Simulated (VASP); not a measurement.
Set up this calculation in VASP 6.6.1, as the native input.

```
Task                   : single point
Functional             : PBE
Dispersion             : D3(BJ)
Potentials or basis    : VASP PAW PBE potentials, release 64 (Pt, S)
Cutoff                 : 520 eV
k mesh                 : 15 × 15 × 1
Occupations            : gaussian, width 0.1 eV
Spin                   : no spin polarisation
Dipole correction      : yes
Further INCAR settings : ALGO = Fast; EDIFF = 1e-06; NBANDS = 18
```

The structure of PtS2 lies in POSCAR:

```
PtS2
1.0
    3.4370878886      0.0000000000      0.0000000000
   -1.7185439443      2.9766054265      0.0000000000
    0.0000000000      0.0000000000     32.0000000000
Pt S
1 2
Direct
    0.0000000000      0.0000000000      0.5000000000
    0.3333333333      0.6666666667      0.5440915462
    0.3333333333      0.6666666667      0.4559084538
```

The cell was built by a generator and needn't be a form met in nature.

The input as run:

INCAR

```
PREC = Accurate ; ENCUT = 520
EDIFF = 1E-6 ; ISMEAR = 0
SIGMA = 0.1 ; LREAL = False
LASPH = True ; NELM = 60
ALGO = Fast ; ISIF = 2
LWAVE = False ; LCHARG = False
LDIPOL = True ; IDIPOL = 3
DIPOL = 0.5 0.5 0.500 ; GGA = PE
IVDW = 12 ; NBANDS = 18
```

KPOINTS

```
regular mesh
0
Gamma
  15 15 1
```

Potentials or basis: VASP PAW PBE potentials, release 64 (Pt, S).

Command:

```console
$ cat potpaw_PBE.64/Pt/POTCAR potpaw_PBE.64/S/POTCAR > POTCAR
$ mpirun -np 1 vasp_std > vasp.out
```

Results of the run:

```json
{"Largest force": "0.029 eV/Å", "Band gap on the k mesh": "none (metal or under the smearing width)", "Dispersion energy per atom": "-0.283 eV"}
```

Run time: 2.2 min on 1 thread of Intel(R) Xeon(R) 6975P-C (Granite Rapids), with other jobs on the host, peak memory 0.54 GiB.
